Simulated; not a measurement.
Computed with an electronic-structure code, DFT PBE, scalar-relativistic, plane waves, PAW. Settings: cutoff 420 eV, Γ-centred meshes spaced at most about 0.3 Å⁻¹ (2π included), Gaussian smearing. No spin polarisation.

These are static total energies at zero pressure.

Two forms of AlB₂As₃ were relaxed alike.

1.

```yaml
crystal:
  lattice:
    - [-1.78917, 1.78917, 7.88862]
    - [1.78917, -1.78917, 7.88862]
    - [1.78917, 1.78917, -7.88862]
  atoms:
    - { symbol: Al, position: [0.00000, 0.00000, 0.00000] }
    - { symbol: B, position: [0.67568, 0.67568, 0.00000] }
    - { symbol: B, position: [0.32432, 0.32432, 0.00000] }
    - { symbol: As, position: [0.89810, 0.39810, 0.50000] }
    - { symbol: As, position: [0.25000, 0.75000, 0.50000] }
    - { symbol: As, position: [0.60190, 0.10190, 0.50000] }
```

2.

```yaml
crystal:
  lattice:
    - [3.59754, 0.00000, 0.00000]
    - [-1.79877, 3.11556, 0.00000]
    - [0.00000, 0.00000, 9.05779]
  atoms:
    - { symbol: Al, position: [0.33333, 0.66667, 0.66933] }
    - { symbol: B, position: [0.00000, 0.00000, 0.01791] }
    - { symbol: B, position: [0.66667, 0.33333, 0.32037] }
    - { symbol: As, position: [0.33333, 0.66667, 0.94394] }
    - { symbol: As, position: [0.66667, 0.33333, 0.55050] }
    - { symbol: As, position: [0.00000, 0.00000, 0.24794] }
```

Question: Which is lower in energy, and by how much?

Answer: Cell 1 is lower, by 30 meV/atom. Cell 1 has Al and B ordered on zinc blende sites, space group I-4m2 (No. 119), 16.8 Å³/atom and a gap of 0.63 eV on its mesh; cell 2 has Al and B ordered on zinc blende sites, space group P3m1 (No. 156), 16.9 Å³/atom and a gap of 0.36 eV. Counting As atoms around Al and B (those within 1.25 times the shortest such distance or 1.15 times the sum of covalent radii), cell 1 and cell 2 both have Al 4, B 4. Both come from invented guesses. Shaken at random and relaxed again, cell 1 came back. Shaken at random and relaxed again, cell 2 came back.

Kohn–Sham gaps at this level usually fall short of measured ones.
